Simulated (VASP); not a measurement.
# FeGe: Mössbauer parameters, by ENCUT and Hubbard U

FeGe, P6/mmm (no. 191), 6 atoms in the cell.

| ENCUT (eV) | Hubbard U | Potentials | Quadrupole splitting of Fe (mm/s) | Contact field of Fe (T) |
|---|---|---|---|---|
| 500 | – | Ge_d, Fe | -0.446 | -10.0 |
| 500 | Fe shell d, U 2 | Ge_d, Fe | -0.815 | -20.0 |
| 500 | Fe shell d, U 4 | Ge_d, Fe | -1.105 | -19.6 |
| 500 | Fe shell d, U 6 | Ge_d, Fe | -1.216 | -20.2 |
| 550 | – | Ge_d, Fe | -0.446 | -10.0 |
| 550 | – | Ge, Fe | -0.447 | -10.0 |
| 550 | – | Ge_d_GW, Fe_GW | -0.439 | -9.2 |
| 550 | – | Ge_d_GW, Fe_sv_GW | -0.453 | -18.4 |
| 550 | – | Ge_h, Fe | -0.445 | -10.0 |
| 550 | – | Ge_d, Fe_sv | -0.440 | -18.8 |

Limits: The run is of a ferromagnetic state; the crystal's own order may differ; rows 1, 2, 3, 4, 5, 6, 7, 9: these potentials hold the 3s shell of Fe in the core; contact fields depend strongly on where it sits; row 4: where the asymmetry is near 1, two components of opposite sign are almost equal, so the sign of Vzz can flip with a small change; rows 8, 10: these potentials hold the 3s shell of Fe in the valence; contact fields depend strongly on where it sits.

## Input of the first row

INCAR:
```
GGA = PE ; PREC = Accurate
ENCUT = 500 ; EDIFF = 1E-7
LREAL = False ; LASPH = True
ALGO = Normal ; NELM = 120
LWAVE = False ; LCHARG = False
ISMEAR = 0 ; SIGMA = 0.02
ISPIN = 2 ; MAGMOM = 0 0 0 3 3 3
LORBIT = 11 ; LMAXMIX = 4
KPAR = 4 ; LEFG = True
QUAD_EFG = -196 160 ; LHYPERFINE = True
NGYROMAG = -1.4897 1.3789
```

KPOINTS:
```
k-points
0
Gamma
  6 6 6
```

POSCAR:
```
FeGe
1.0
    4.9976023358      0.0000000000      0.0000000000
   -2.4988011679      4.3280505808      0.0000000000
    0.0000000000      0.0000000000      4.1157613500
Ge Fe
3 3
Direct
    0.6666666667      0.3333333333      0.5000000000
    0.3333333333      0.6666666667      0.5000000000
    0.0000000000      0.0000000000      0.0000000000
    0.0000000000      0.5000000000      0.0000000000
    0.5000000000      0.5000000000      0.0000000000
    0.5000000000      0.0000000000      0.0000000000
```

Commands:
```
cat potpaw_PBE.64/Ge_d/POTCAR potpaw_PBE.64/Fe/POTCAR > POTCAR
mpirun -np 4 vasp_std > vasp.out
```

Changes of the last row against the first:
```
- ENCUT = 500
+ ENCUT = 550
- cat potpaw_PBE.64/Ge_d/POTCAR potpaw_PBE.64/Fe/POTCAR > POTCAR
+ cat potpaw_PBE.64/Ge_d/POTCAR potpaw_PBE.64/Fe_sv/POTCAR > POTCAR
```

VASP 6.6.1 took 117 s on 4 cores (Intel Xeon Platinum 8559C (Emerald Rapids)), a shared host.
